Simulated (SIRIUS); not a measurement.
# AgAu in SIRIUS: the effect of strain

AgAu:

```xyz
2
Lattice="2.9180 0.0000 0.0000 0.0000 2.9180 0.0000 0.0000 0.0000 4.0219" Properties=species:S:1:pos:R:3 pbc="T T T"
Ag    0.0000    0.0000    0.0000
Au    1.4590    1.4590    2.0110
```

The cell was built by a generator and needn't be a form met in nature.

The cell isn't the ideal one: strain = -0.04 (zz).

Alike in all runs:

| Item | Value |
| --- | --- |
| Program | SIRIUS 7.10.0 |
| Task | single point |
| Functional | PBE |
| Potentials or basis | PseudoDojo 0.4.1 PBE standard (scalar relativistic) |
| Cutoff | 1127 eV |
| Density cutoff | 4507 eV |
| k mesh | 5 × 5 × 3 |
| Occupations | fermi-dirac, width 0.05 eV |
| Spin | no spin polarisation |
| Strain kind | zz |
| Libxc names | ["XC_GGA_X_PBE", "XC_GGA_C_PBE"] |
| Energy tol | 1e-08 Ha |
| Density tol | 1e-06 |
| Mixer | anderson |
| Mixing beta | 0.7 |
| Max scf | 100 |

```tsv
strain	pressure (GPa)
-4 % (zz)	4.9
-2 % (zz)	2.1
-1 % (zz)	0.9
+0 % (zz)	?
+1 % (zz)	-1.2
+2 % (zz)	-2.2
+4 % (zz)	-4.0
```

What does the run with strain +0 % (zz) give?

Pressure -0.2 GPa.

Caveats: all runs use coarse meshes.

Timing: 7 timed runs behind this (PBE single point; inputs of 2 atoms) took 18 to 20 s of wall time each (median 19 s), on one thread of Arm Neoverse V2. The hosts were shared with other jobs, which can slow a run.
